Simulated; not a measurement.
The calculation used an electronic-structure code, DFT PBE, scalar-relativistic, plane waves, PAW. Settings: cutoff 420 eV, Γ-centred meshes spaced at most about 0.3 Å⁻¹, and about 0.25 Å⁻¹ or finer for metals (2π included), Gaussian smearing. No spin polarisation.

These are static total energies at zero pressure.

Two forms of Te2As were relaxed alike.

A.

```yaml
crystal:
  lattice:
    - [3.03770, 0.00000, 0.00000]
    - [0.00000, 3.94834, 0.00000]
    - [0.00000, 0.00000, 8.02167]
  atoms:
    - { symbol: Te, position: [0.00000, 0.00000, 0.23938] }
    - { symbol: Te, position: [0.00000, 0.00000, 0.76062] }
    - { symbol: As, position: [0.00000, 0.50000, 0.50000] }
```

B.

```yaml
crystal:
  lattice:
    - [1.98057, 1.14348, 6.28311]
    - [-1.98057, 1.14348, 6.28311]
    - [0.00000, -2.28697, 6.28311]
  atoms:
    - { symbol: Te, position: [0.23927, 0.23927, 0.23927] }
    - { symbol: Te, position: [0.76073, 0.76073, 0.76073] }
    - { symbol: As, position: [0.00000, 0.00000, 0.00000] }
```

Question: Which would you expect to be lower, and how large is the difference?

Answer: A is lower, by 9 meV/atom. A has space group Pmmm (No. 47), 32.1 Å³/atom and no gap on its mesh; B has the anti-cadmium chloride type, space group R-3m (No. 166), 28.5 Å³/atom and no gap. Counting all near atoms (for each partner element, those within 1.25 times its shortest distance or 1.15 times the sum of covalent radii, where it is the nearest in units of that sum or under 1.3; a plus sign parts groups by distance over the sum of covalent radii), A has Te 4, As 4+2 and B has Te 3+12, As 6. Even the lower one lies +0.07 eV/atom against the reference forms of the elements (uncorrected), so neither is stable at this level. In A, Te is surrounded by 2 As at 2.88 Å and 2 Te at 3.04 Å; As is surrounded by 4 Te at 2.88 Å and 2 As at 3.04 Å. In B, Te has 3 As at 2.89 Å; As has 6 Te at 2.89 Å. Both come from invented guesses. The lowest form computed isn't among them: it has space group C2/m (No. 12), 30.4 Å³/atom and lies 27 meV/atom below the best shown.

For metals, differences of a few meV/atom aren't resolved. No dispersion correction is applied, so the spacing and binding between layers, chains or molecules are poorly described (Pmmm, R-3m), and this can change margins and order among such cells. These runs have no spin–orbit coupling, which can matter for Te. In Pmmm, R-3m an odd number of electrons in the primitive cell allows no gap without spin; a larger cell or a magnetic state could open one. Cells relaxed within their symmetry can be saddle points. Some types were kept out of the candidates beforehand, so the set may lack a known form.
